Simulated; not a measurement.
Input

```yaml
crystal:
  lattice:
    - [2.6902726397, 0.0, 0.0]
    - [-1.3451363198, 2.3298444491, 0.0]
    - [0.0, 0.0, 4.5343359264]
  atoms:
    - { symbol: Pd, position: [0.3333333333, 0.6666666667, 0.25], spin: 0.5, spin_axis: [0, 0, 1] }
    - { symbol: Pd, position: [0.6666666667, 0.3333333333, 0.75], spin: 0.5, spin_axis: [0, 0, 1] }
hamiltonian:
  xc: lda
  pseudopotentials:
    kind: paw_fr
    paw:
      Pd: "pseudopotentials/Pd.paw"
basis:
  ecutwfc: 420
  fft_grid_basis: typed
kpoints:
  mp_grid: { grid: [13, 13, 7], shift: [0, 0, 0] }
magnetization:
  noncollinear: true
  spin_orbit: true
scf:
  occupations: { method: fermi_dirac, width: 0.05 }
output:
  write_density: true
  write_potential: true
  elf: true
  volumetric_format: npy
```

Output

```
Warning: the record states the generating functional pbe (its physics header spells it `PBE`), which answers neither for hamiltonian.xc's functional nor for the lda family's — results may be inconsistent (PPs are generated against a specific XC)
Engine: dft, x86_64-unknown-linux-gnu
Pseudopotentials: kind: paw_fr
Pseudopotential: Pd, paw_fr, valence charge 18, recommended cutoff 420 eV (normal) 
Functional definition: SPW92
  exchange = slater_x
  correlation = pw_c
Crystal: 2 atoms, lattice volume = 28.421 Å³
Basis set: ecut = 420 eV, 549 PW (Γ)
Bands: 44, of which v1, the nominal top of the filled ones, is band 36 counted from 1 (35 counted from 0)
Symmetry: 12 space group operations + 12 with time reversal
Magnetic group: BNS 194.270 (UNI 1500), of the structure as read, at distance tolerance 3.1e-5 Å
k-points: 84 of 1183 (time reversal used)
Projection manifold: j_resolved (fully-relativistic pseudo-atomic orbitals)
Non-local potential: Pd, projectors of the file, l = 0: 2, l = 1: 4, l = 2: 4, l = 3: 2
PAW form: soft (Blöchl's): semilocal exchange-correlation on the pseudo side does not see the compensation charge
PAW frozen core: Pd, regenerated for the run's functional, and the local potential with it (the file was generated under x = pbe(κ = 0.804, μ = 0.2195149727645171), c = pbe(β = 0.06672455060314922))
PAW one-centre angular grid: Pd, 590 points (default); XC on 64 Gauss nodes
Initial density: superposition of atomic densities (chi_scale 0.1, normalization cell)
Starting moments: Σ|m| = 1 μB on 2 of 2 sites
Initial wavefunctions: pseudopotential atomic-orbital guess
Functional: x = slater, c = lda
SCF iter   1: F=—  HF=-13695.510962 eV  |F-HF|=—  |Δ(HF+E_count)|=         —  Δρ=1.72e-1  dr2=8.23e0  dr2_m=6.42e-2  ethr=3.10e-3  |M|=5.74e-1 ∫|m|=5.87e-1 μB  |m|>n=0.0e0 m-floor=0.0e0 τ_xc=1.2e-49  β_m=0.30  ⟨swp⟩=8.3  Hψ=18718  notcnv=0  defer=15
spin=Noncollinear: Kerker preconditioning applied to the charge; magnetization (m_x, m_y, m_z) channels mix plain (no charge-response kernel on spin).
SCF iter   2: F=—  HF=-13693.940994 eV  |F-HF|=—  |Δ(HF+E_count)|=    1.57e0  Δρ=1.02e-1  dr2=2.84e0  dr2_m=3.99e-2  ethr=3.10e-3  |M|=5.26e-1 ∫|m|=5.45e-1 μB  |m|>n=0.0e0 m-floor=0.0e0 τ_xc=1.0e-20  β_m=0.30  ⟨swp⟩=2.0  Hψ=6428  notcnv=0  defer=164
SCF iter   3: F=—  HF=-13693.125510 eV  |F-HF|=—  |Δ(HF+E_count)|=   8.15e-1  Δρ=3.20e-2  dr2=1.07e-1  dr2_m=1.91e-2  ethr=3.10e-3  |M|=5.25e-1 ∫|m|=5.41e-1 μB  |m|>n=0.0e0 m-floor=0.0e0 τ_xc=1.4e-20  β_m=0.30  ⟨swp⟩=2.5  Hψ=6236  notcnv=0  defer=165
SCF iter   4: F=—  HF=-13693.113054 eV  |F-HF|=—  |Δ(HF+E_count)|=   1.25e-2  Δρ=1.51e-2  dr2=1.33e-2  dr2_m=1.48e-2  ethr=2.99e-4  |M|=4.83e-1 ∫|m|=5.00e-1 μB  |m|>n=0.0e0 m-floor=0.0e0 τ_xc=1.7e-20  β_m=0.30  ⟨swp⟩=2.0  Hψ=7517  notcnv=0  defer=201
SCF iter   5: F=—  HF=-13693.112203 eV  |F-HF|=—  |Δ(HF+E_count)|=   8.51e-4  Δρ=1.30e-2  dr2=1.12e-3  dr2_m=1.11e-2  ethr=3.71e-5  |M|=4.51e-1 ∫|m|=4.67e-1 μB  |m|>n=0.0e0 m-floor=0.0e0 τ_xc=1.8e-20  β_m=0.30  ⟨swp⟩=2.0  Hψ=5091  notcnv=0  defer=201
SCF iter   6: F=—  HF=-13693.112866 eV  |F-HF|=—  |Δ(HF+E_count)|=   6.63e-4  Δρ=1.16e-2  dr2=1.09e-4  dr2_m=8.78e-3  ethr=3.11e-6  |M|=4.18e-1 ∫|m|=4.34e-1 μB  |m|>n=0.0e0 m-floor=0.0e0 τ_xc=1.8e-20  β_m=0.30  ⟨swp⟩=2.1  Hψ=5057  notcnv=0  defer=201
...
SCF 1 converged in 20 iterations: F = -13693.120104 eV  dr2 = 6.76e-11
SCF converged after 20 iterations
Magnetization: |M| = 0.0000 μB,  M = (-0.0000, -0.0000, +0.0000) μB
Absolute magnetization: 0.0000 μB (∫|m|, with the PAW one-centre terms)
  site 0: m = (+0.0000, +0.0000, +0.0000) μB, |m| = 0.0000 μB  (R = 1.11 Å)
  site 1: m = (-0.0000, -0.0000, +0.0000) μB, |m| = 0.0000 μB  (R = 1.11 Å)
Free energy (F): -13693.120104 eV
Harris-Foulkes:  -13693.120104 eV  (|F-HF|=4.55e-11)
Internal energy: -13693.085443 eV  (E = F + TS)
E sigma→0 (E₀):  -13693.102774 eV
Entropy (-TS):   -0.034661 eV (-17.331 meV/atom)
Fermi energy:    20.509230 eV
--- Per-component energies (eV) ---
  E_band       = -253.622135
  E_kinetic    = 1028.543816
  E_local      = -3400.195621  (includes V_loc(G=0)·N_el)
  E_nonlocal   = 443.325335
  E_hartree    = 1380.649344
  E_xc         = -336.301901
  E_vxc        = -423.899482  (∫ρ·V_xc dr)
  E_paw        = -7248.104736  (= ΣΔE_a)
  E_vpaw       = -662.694871  (= ΣTr[D̂ρ^β])
  E_aug_tail   = 0.000418  (compensation charges beyond the density's cutoff)
  E_ewald      = -5562.370718
  E_core_change = 1.368619  (= ΣΔE_core)
  E_smearing   = -0.034661  (= −TS)
  E_closure    = -0.000000  (closes the sum)
  Σ components = -13693.120104   (vs F -13693.120104, Δ=0.00e0)
--- Band table (eV; the first three rows and the last of 84) ---
  k-point 0: bands = ["-63.5916", "-63.5916", "-63.5349", "-63.5349", "-32.4559", "-32.4559", "-32.3032", "-32.3032", "-28.0213", "-28.0213", "-27.7890", "-27.7890", "-27.7278", "-27.7278", "-27.6843", "-27.6843", "12.9212", "12.9212", "14.7877", "14.7877", "17.1983", "17.1983", "17.3277", "17.3277", "17.6652", "17.6652", "17.7130", "17.7130", "18.0848", "18.0848", "18.6959", "18.6959", "18.8973", "18.8973", "20.1307", "20.1307", "20.3744", "20.3744", "21.0437", "21.0437", "27.5103", "27.5103", "37.5789", "37.5789"]
  k-point 1: bands = ["-63.5888", "-63.5888", "-63.5377", "-63.5377", "-32.4481", "-32.4481", "-32.3106", "-32.3106", "-28.0052", "-28.0052", "-27.7860", "-27.7860", "-27.7308", "-27.7308", "-27.7016", "-27.7016", "13.1024", "13.1024", "14.8175", "14.8175", "17.1506", "17.1506", "17.3014", "17.3014", "17.6199", "17.6199", "17.6679", "17.6679", "18.0224", "18.0224", "18.8377", "18.8377", "19.0162", "19.0162", "20.0795", "20.0795", "20.3312", "20.3312", "20.3411", "20.3411", "28.5200", "28.5200", "37.1846", "37.1846"]
  k-point 2: bands = ["-63.5810", "-63.5810", "-63.5456", "-63.5456", "-32.4265", "-32.4265", "-32.3313", "-32.3313", "-27.9599", "-27.9599", "-27.7775", "-27.7775", "-27.7498", "-27.7498", "-27.7393", "-27.7393", "13.6074", "13.6074", "14.8626", "14.8626", "17.0596", "17.0596", "17.2679", "17.2679", "17.5052", "17.5052", "17.6097", "17.6097", "17.8718", "17.8718", "18.8677", "18.8677", "19.1625", "19.1625", "19.3127", "19.3127", "20.0414", "20.0414", "20.2234", "20.2234", "30.7400", "30.7400", "36.5957", "36.5958"]
  k-point 83: bands = ["-63.5077", "-63.5077", "-63.5065", "-63.5065", "-32.5206", "-32.5206", "-32.5170", "-32.5170", "-28.1204", "-28.1204", "-28.0686", "-28.0686", "-27.9067", "-27.9067", "-27.8566", "-27.8566", "15.9707", "15.9707", "16.0550", "16.0550", "16.5556", "16.5556", "16.6580", "16.6580", "17.3249", "17.3249", "17.5538", "17.5538", "18.3912", "18.3912", "18.7540", "18.7540", "20.2524", "20.2524", "20.3959", "20.3959", "26.6789", "26.6789", "27.3109", "27.3109", "29.5784", "29.5784", "29.9221", "29.9221"]
```

The run behind this (2 atoms in its input) took 14 s on 2 threads (processor not recorded). The program was a development build.
